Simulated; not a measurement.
# NiCl2, rutile type: two electronic states of one cell

An SCF can end in more than one state. Here NiCl2, rutile type, a known structure type filled with other elements, at an estimated volume, is run from each state found earlier: which lies lowest, and what else changes?

Computed, not measured: unnamed code, DFT, PBE, with U_eff = 3.07 eV on Ni d, plane waves, PAW.

### 1 The cell

It takes space group P4_2/mnm (No. 136, tetragonal). Conventional cell: a = 5.549 Å, b = 5.549 Å, c = 3.648 Å, α = 90.00°, β = 90.00°, γ = 90.00°. Ni (site symmetry mmm) has 6 Cl at 2.39 Å as nearest neighbours. Cl (site symmetry m2m) has 3 Ni at 2.39 Å as nearest neighbours.

As a file:

```xyz
6
Lattice="5.5494 0.0000 0.0000 0.0000 5.5494 0.0000 0.0000 0.0000 3.6479" Properties=species:S:1:pos:R:3 pbc="T T T"
Ni    0.0000    0.0000    0.0000
Ni    2.7747    2.7747    1.8240
Cl    1.6870    1.6870    0.0000
Cl    3.8624    3.8624    0.0000
Cl    4.4617    1.0877    1.8240
Cl    1.0877    4.4617    1.8240
```

The states: A, Ni1 up, Ni2 up (collinear spin); B, Ni1 up, Ni2 down (collinear spin). Each run reads its own saved solution as saved_state.

### 2 State A: the run

Contents of input.yaml:

```yaml
crystal:
  lattice:
    - [5.54941374, 0.0, 0.0]
    - [0.0, 5.54941374, 0.0]
    - [0.0, 0.0, 3.64791643]
  atoms:
    - { symbol: Ni, position: [0.0, 0.0, 0.0], spin: 2.0 }
    - { symbol: Ni, position: [0.5, 0.5, 0.5], spin: 2.0 }
    - { symbol: Cl, position: [0.304, 0.304, 0.0] }
    - { symbol: Cl, position: [0.696, 0.696, 0.0] }
    - { symbol: Cl, position: [0.804, 0.196, 0.5] }
    - { symbol: Cl, position: [0.196, 0.804, 0.5] }
kpoints:
  mp_grid: { grid: [3, 3, 5], shift: [0.0, 0.0, 0.0] }
magnetization:
  spin_polarized: true
scf:
  occupations: { method: fermi_dirac }
  lower_state_search: "off"
  max_iter: 200
hamiltonian:
  pseudopotentials: { kind: paw }
  xc: pbe
  hubbard:
    projectors: all-electron-ortho-atomic
    sites: [{ species: Ni, l: d, u_eff: 3.07 }]
basis:
  ecutwfc: 420
  fft_grid_basis: typed
output:
  forces: true
  stress: true
  eigenvalues: true
  bader: true
  populations: true
  elf: true
  write_potential: true
  volumetric_format: npy
  dos:
    e_range: [-12, 8]
    de: 0.05
    projected: { site_lists: { Cl: [Cl], Ni: [Ni] } }
checkpoint:
  read: saved_state
```

Output:

```text
Warning: checkpoint.read: basis.xc_grid differs: saved 1, current 2 (points along each axis for each point of the dense box; where the key is left out runs that use forces, runs that use the stress, dielectric runs by a finite field, finite-displacement phonons, runs of phonons.displacement_patterns under a GGA or a meta-GGA, phonons by method: dfpt, dielectric runs by the response, runs on support functions, runs on PAW files under a meta-GGA or a hybrid on one, runs at kind: all_electron or under a hybrid on a GGA, runs under a text's formulas of a gradient, and runs on PAW files that evaluate rPW86 or Becke's exchange or LYP's correlation can take a finer level, which can go by the root key accuracy; a number is taken as typed: the saved number, typed, holds this deck to the state's level, where the deck is accepted there); the SCF iterates at this deck's level from the saved density; a trajectory continued from that state goes on on another energy surface; basis.xc_grid: 1, typed and accepted, keeps it on the saved one
Warning: RAYON_NUM_THREADS=1 ignored (pool sized by the plan → 1); use --threads N
Ni: projections on atomic orbitals take those of the free atom [Ne] 3s2 3p6 3d8 4s2, of charge +0.00 (hamiltonian.pseudopotentials.projection_atoms); the dataset's partial waves leave at most 1.6e-6 of an orbital's norm unspanned inside its sphere
Cl: projections on atomic orbitals take those of the free atom [Ne] 3s2 3p5, of charge +0.00 (hamiltonian.pseudopotentials.projection_atoms); the dataset's partial waves leave at most 2.1e-7 of an orbital's norm unspanned inside its sphere
Engine: dft, x86_64-unknown-linux-gnu
Pseudopotentials: kind: paw
Pseudopotential: Ni, paw, valence charge 18, recommended cutoff 420 eV (normal), Ni.paw
Pseudopotential: Cl, paw, valence charge 7, recommended cutoff 420 eV (normal), Cl.paw
Functional definition: PBE
  parameter kappa = 0.804
  parameter beta = 0.06672455060314922
  exchange = pbe_x(kappa = kappa, mu = beta*pi^2/3)
  correlation = pbe_c(beta = beta)
Crystal: 6 atoms, lattice volume = 112.341 Å³
Basis set: ecut = 420 eV, 2193 PW (Γ), exchange–correlation on 80×80×50 points (8 copies of the dense FFT grid, shifted against one another)
Bands: 41, of which v1, the nominal top of the filled ones, is band 32 counted from 1 (31 counted from 0)
Symmetry: 16 space group operations
Space group: P42/mnm (ITA 136), of the structure as read, at distance tolerance 4.8e-5 Å
Magnetic group: BNS 136.495 (UNI 1155), of the structure as read, at distance tolerance 4.8e-5 Å
k-points: 9 of 45
Non-local potential: Ni, projectors of the file, l = 0: 3, l = 1: 2, l = 2: 3, l = 3: 1
Non-local potential: Cl, projectors of the file, l = 0: 2, l = 1: 2, l = 2: 2
PAW form: soft (Blöchl's): semilocal exchange-correlation on the pseudo side does not see the compensation charge
PAW one-centre angular grid: Ni, 590 points (default); XC on 64 Gauss nodes
PAW one-centre angular grid: Cl, 110 points (default); XC on 64 Gauss nodes
Initial density: read from a saved state, or passed on in memory by an earlier SCF of this step, an earlier step, the calling program or the single point that the run made first
Starting moments: Σ|m| = 4 μB on 2 of 6 sites; this step starts from the density that it was given
Initial wavefunctions: pseudopotential atomic-orbital guess
Functional: x = pbe(κ = 0.804, μ = 0.2195149727645171), c = pbe(β = 0.06672455060314922)
iter 1 solved again at ethr=7.89e-5 eV; its pass at ethr=3.10e-3 eV (dr2=5.05e-2 eV) is discarded
SCF iter   1: F=—  HF=-15997.803838 eV  |F-HF|=—  |Δ(HF+E_count)|=         —  Δρ=2.86e-2 (↑4.18e-3 ↓2.86e-2)  dr2=4.98e-2  dr2_m=2.30e-1  M=3.999 μB ∫|m|=4.091 μB  β_m=1.00  ethr=7.89e-5  ⟨swp⟩=1.4  Hψ=3841  notcnv=0
preconditioner: auto → Resta (q_TF=auto, 2.484 Å⁻¹)  ε∞=5.4  [insulator: Δε(μ)=1.329 eV  Ē_g=11.562 eV  σ=0.100 eV  W_gap=1.00  n_scr=30 (ndim 8)  ℏωp=24.3 eV  f_vac=0.054  D(μ)=0.01/eV (n_scr^D=0)  ε∞_Penn≈5.4]
spin=Collinear: Resta preconditioning applied to the charge; magnetization (m = ρ↑ − ρ↓) channel mixes plain (no charge-response kernel on spin).
SCF iter   2: F=—  HF=-15998.830059 eV  |F-HF|=—  |Δ(HF+E_count)|=    1.03e0  Δρ=1.02e-2 (↑1.02e-2 ↓9.39e-3)  dr2=2.43e-2  dr2_m=6.81e-4  M=3.999 μB ∫|m|=4.035 μB  β_m=1.00  ethr=7.78e-5  ⟨swp⟩=2.7  Hψ=1487  notcnv=0
SCF iter   3: F=—  HF=-15999.163960 eV  |F-HF|=—  |Δ(HF+E_count)|=   3.34e-1  Δρ=1.47e-3 (↑1.47e-3 ↓1.28e-3)  dr2=7.19e-4  dr2_m=3.77e-5  M=3.999 μB ∫|m|=4.032 μB  β_m=0.30  ethr=3.80e-5  ⟨swp⟩=2.0  Hψ=1328  notcnv=0
SCF iter   4: F=—  HF=-15999.175742 eV  |F-HF|=—  |Δ(HF+E_count)|=   1.18e-2  Δρ=3.39e-4 (↑3.39e-4 ↓2.77e-4)  dr2=1.65e-4  dr2_m=2.41e-5  M=3.999 μB ∫|m|=4.032 μB  β_m=0.30  ethr=1.12e-6  ⟨swp⟩=2.1  Hψ=1177  notcnv=0
SCF iter   5: F=—  HF=-15999.176063 eV  |F-HF|=—  |Δ(HF+E_count)|=   3.21e-4  Δρ=1.81e-4 (↑1.81e-4 ↓1.06e-4)  dr2=2.20e-5  dr2_m=8.39e-6  M=3.999 μB ∫|m|=4.032 μB  β_m=1.00  ethr=2.58e-7  ⟨swp⟩=2.0  Hψ=1070  notcnv=0
SCF iter   6: F=—  HF=-15999.176150 eV  |F-HF|=—  |Δ(HF+E_count)|=   8.72e-5  Δρ=5.57e-5 (↑5.57e-5 ↓5.25e-5)  dr2=7.38e-6  dr2_m=1.65e-7  M=3.999 μB ∫|m|=4.032 μB  β_m=1.00  ethr=3.44e-8  ⟨swp⟩=2.2  Hψ=1274  notcnv=0
SCF iter   7: F=—  HF=-15999.176160 eV  |F-HF|=—  |Δ(HF+E_count)|=   1.05e-5  Δρ=4.16e-5 (↑1.92e-5 ↓4.16e-5)  dr2=2.52e-6  dr2_m=2.02e-7  M=3.999 μB ∫|m|=4.032 μB  β_m=0.30  ethr=1.15e-8  ⟨swp⟩=2.0  Hψ=1170  notcnv=0
SCF iter   8: F=—  HF=-15999.176161 eV  |F-HF|=—  |Δ(HF+E_count)|=   1.07e-6  Δρ=1.54e-5 (↑1.12e-5 ↓1.54e-5)  dr2=3.59e-7  dr2_m=6.57e-8  M=3.999 μB ∫|m|=4.032 μB  β_m=0.30  ethr=3.93e-9  ⟨swp⟩=2.1  Hψ=1065  notcnv=0
SCF iter   9: F=—  HF=-15999.176162 eV  |F-HF|=—  |Δ(HF+E_count)|=   1.02e-6  Δρ=1.14e-5 (↑1.14e-5 ↓4.26e-6)  dr2=1.15e-7  dr2_m=3.74e-8  M=3.999 μB ∫|m|=4.032 μB  β_m=0.30  ethr=1.56e-10  ⟨swp⟩=9.6  Hψ=4785  notcnv=0
Mixer restart at iter 9: flushing history
spin-set hold released at iteration 9 (site moments contracting): the magnetisation degrees of freedom join the quasi-Newton model from the next iteration; the mixer history was flushed
SCF iter  10: F=—  HF=-15999.176163 eV  |F-HF|=—  |Δ(HF+E_count)|=   2.41e-7  Δρ=1.12e-5 (↑5.52e-6 ↓1.12e-5)  dr2=1.04e-7  dr2_m=6.30e-8  M=3.999 μB ∫|m|=4.032 μB  β_m=0.65  ethr=1.56e-10  ⟨swp⟩=7.7  Hψ=4276  notcnv=0
SCF iter  11: F=—  HF=-15999.176163 eV  |F-HF|=—  |Δ(HF+E_count)|=   2.85e-7  Δρ=7.97e-6 (↑4.30e-6 ↓7.97e-6)  dr2=5.59e-8  dr2_m=3.45e-8  M=3.999 μB ∫|m|=4.032 μB  β_m=0.82  ethr=1.56e-10  ⟨swp⟩=7.2  Hψ=4059  notcnv=0
SCF iter  12: F=-15999.176163 eV  HF=-15999.176163 eV  |F-HF|=1.08e-9  |Δ(HF+E_count)|=   7.38e-8  Δρ=1.69e-6 (↑8.64e-7 ↓1.69e-6)  dr2=5.59e-9  dr2_m=5.79e-10  M=3.999 μB ∫|m|=4.032 μB  ethr=8.74e-11  ⟨swp⟩=7.9  Hψ=4477  notcnv=0
SCF 1 converged in 12 iterations: F = -15999.176163 eV  dr2 = 5.59e-9
SCF converged after 12 iterations
Magnetization: 3.9990 μB (33.9995 up, 30.0005 down)
Absolute magnetization: 4.0297 μB (∫|ρ↑−ρ↓|, with the PAW one-centre terms)
Spin contamination: 0.0051 ħ² per cell (⟨S²⟩ above its minimum at these occupations)
Per-site moments (μB) at R_I (Å): [(1.6088813915747844, 0.9841462442606812), (1.6088813915747853, 0.9841462442606812), (0.15452873241184648, 0.9841462442606812), (0.15452873241184667, 0.9841462442606813), (0.15452873241184642, 0.9841462442606812), (0.15452873241184653, 0.9841462442606812)]
Free energy (F): -15999.176163 eV
Harris-Foulkes:  -15999.176163 eV  (|F-HF|=1.08e-9)
Internal energy: -15999.175315 eV  (E = F + TS)
E sigma→0 (E₀):  -15999.175739 eV
Entropy (-TS):   -0.000848 eV (-0.141 meV/atom)
Fermi energy:    6.454082 eV
--- Per-component energies (eV) ---
  E_band       = -1033.814884
  E_kinetic    = 1197.645951
  E_local      = -11187.088352  (includes V_loc(G=0)·N_el)
  E_nonlocal   = 1396.909368
  E_hartree    = 4662.903774
  E_xc         = -592.942489
  E_vxc        = -700.008335  (∫ρ·V_xc dr)
  E_hubbard    = 1.160355  (on-site DFT+U / exact-exchange correction)
  E_vhub       = -23.432642  (the Hubbard potential's part of the band-sum identity)
  E_paw        = -5901.423597  (= ΣΔE_a)
  E_vpaw       = -1043.642434  (= ΣTr[D̂ρ^β])
  E_aug_tail   = 0.001393  (compensation charges beyond the density's cutoff)
  E_ewald      = -5576.341719
  E_smearing   = -0.000848  (= −TS)
  E_closure    = -0.000000  (closes the sum)
  Σ components = -15999.176163   (vs F -15999.176163, Δ=0.00e0)
--- Forces (eV/Å), atoms counted from 1 ---
  atom   1  Ni     0.00000000    -0.00000000     0.00000000
  atom   2  Ni     0.00000000     0.00000000     0.00000000
  atom   3  Cl    -0.02658769    -0.02658769     0.00000000
  atom   4  Cl     0.02658769     0.02658769     0.00000000
  atom   5  Cl    -0.02658769     0.02658769     0.00000000
  atom   6  Cl     0.02658769    -0.02658769     0.00000000
  max |Σ_I F_I| component: 1.04e-17 eV/Å
--- Stress (GPa, compression-positive) ---
        4.686938       0.000000       0.000000
        0.000000       4.686938       0.000000
        0.000000       0.000000       2.690173
  P = ⅓ Tr σ = 4.0213 GPa (40.213 kbar)
--- Band table (eV; the first three rows and the last of 18) ---
  k-point 0 ↑: bands = ["-98.4525", "-98.4525", "-58.8707", "-58.8707", "-58.8127", "-58.8127", "-58.7807", "-58.7807", "-9.5751", "-8.2930", "-8.2930", "-8.2788", "-0.5445", "-0.0469", "0.4275", "0.4275", "1.1625", "1.7860", "2.0519", "2.2404", "2.2404", "2.3316", "2.5270", "2.5270", "2.5443", "2.7578", "3.8558", "4.4530", "5.1635", "5.1635", "5.4618", "5.4618", "5.4852", "5.5410", "10.1072", "11.9482", "12.4635", "12.4635", "13.6286", "13.6872", "16.8694"]
  k-point 1 ↑: bands = ["-98.4525", "-98.4525", "-58.8710", "-58.8710", "-58.8127", "-58.8127", "-58.7806", "-58.7806", "-9.3780", "-8.2929", "-8.2694", "-8.2694", "-0.2905", "0.0390", "0.4918", "0.4918", "1.2893", "1.3675", "1.9909", "2.0367", "2.0367", "2.0797", "2.3292", "2.8968", "2.8968", "3.3404", "3.4703", "3.8787", "4.5054", "4.5054", "5.0879", "5.2171", "5.3042", "5.3042", "10.9325", "12.8790", "13.1999", "13.8377", "13.8377", "15.0840", "15.9444"]
  k-point 2 ↑: bands = ["-98.4525", "-98.4525", "-58.8715", "-58.8715", "-58.8127", "-58.8127", "-58.7806", "-58.7806", "-8.9035", "-8.4640", "-8.2299", "-8.2299", "0.1885", "0.2441", "0.6519", "0.8081", "0.8081", "1.3657", "1.6218", "1.6218", "1.8490", "2.2253", "2.2283", "2.5561", "2.9830", "2.9830", "3.6434", "4.0305", "4.1844", "4.2298", "4.2298", "4.5234", "4.9188", "4.9188", "11.5695", "12.6334", "14.8497", "15.6750", "15.6750", "15.8813", "16.0634"]
  k-point 8 ↓: bands = ["-96.4154", "-96.4154", "-56.8603", "-56.8603", "-56.8268", "-56.8268", "-56.8141", "-56.8141", "-8.4674", "-8.3270", "-8.0064", "-8.0020", "0.5263", "0.8083", "1.4955", "1.5808", "2.4128", "2.8593", "2.9422", "3.0625", "3.2010", "3.3173", "3.3553", "3.5346", "3.6445", "3.6647", "4.7216", "4.9113", "4.9541", "5.1072", "7.2210", "7.6559", "7.6940", "8.3841", "11.8009", "11.9530", "14.2467", "14.4812", "15.0947", "15.2321", "15.9110"]
Occupation matrices written to <dir>
--- Löwdin populations: 6 sites ---
  site symbol       q [e]    m [muB]
     0     Ni     16.9545     1.5623
     1     Ni     16.9545     1.5623
     2     Cl      7.4448     0.2176
     3     Cl      7.4448     0.2176
     4     Cl      7.4448     0.2176
     5     Cl      7.4448     0.2176
  spilling = 0.004875 (of n_electrons = 64.000000)
--- Bader charges: 6 sites ---
  site symbol  charge [e]  shift [e]    m [muB]
     0     Ni      1.0738     0.0006     1.6186
     1     Ni      1.0738     0.0006     1.6186
     2     Cl     -0.5369     0.0003     0.1905
     3     Cl     -0.5369     0.0003     0.1905
     4     Cl     -0.5369     0.0003     0.1905
     5     Cl     -0.5369     0.0003     0.1905
  estimated error of the sums over rays = 5.0e-4 e
```

Run time: 64 s. Hardware: 1 thread of an x86-64 CPU, shared host; peak memory 0.55 GiB.

### 3 State A: levels and charges

States per cell by energy window, from dos.tsv and pdos.tsv (tetrahedra; eV from the Fermi level):

```
from    to  total    up  down  Cl p  Ni d
-7.0  -6.0   2.25  2.11  0.13  0.95  1.14
-6.0  -5.0   5.32  3.55  1.77  2.69  2.22
-5.0  -4.0   7.70  5.22  2.47  2.80  4.69
-4.0  -3.0   9.54  3.49  6.05  4.62  4.66
-3.0  -2.0   6.19  2.45  3.74  3.38  2.65
-2.0  -1.0   7.95  4.12  3.82  6.71  1.16
-1.0   0.0   1.07  1.05  0.02  0.88  0.18
 0.0   1.0   0.96  0.00  0.96  0.08  0.84
 1.0   2.0   3.04  0.00  3.04  0.73  2.22
 2.0   3.0   0.00  0.00  0.00  0.00  0.00
 3.0   4.0   0.00  0.00  0.00  0.00  0.00
 4.0   5.0   0.23  0.18  0.05  0.03  0.00
```

Gathered by element (positive charge: electrons given up): Löwdin charges also hold the electrons that the projection spills.

```
element  atoms  Bader charge (e)  Bader volume (Å³)  Löwdin charge (e)  Bader moment, size (μB)
     Ni      2             +1.07               10.4              +1.05                     1.62
     Cl      4             -0.54               22.9              -0.44                     0.19
```

Löwdin charges rest on a small set of atomic orbitals that misses 0.5 % of the electrons, so they need not add up to the cell's charge and can differ from Bader's even in sign.

Eigenvalues of the corrected shells' occupation matrices:

```
atom  shell  spin               eigenvalues
 Ni1      d    up  0.99 1.00 1.00 1.00 1.00
 Ni1      d  down  0.21 0.22 0.99 0.99 1.00
 Ni2      d    up  0.99 1.00 1.00 1.00 1.00
 Ni2      d  down  0.21 0.22 0.99 0.99 1.00
```

The main site moments: Ni1 up, Ni2 up.

[end of part 1 of 2]
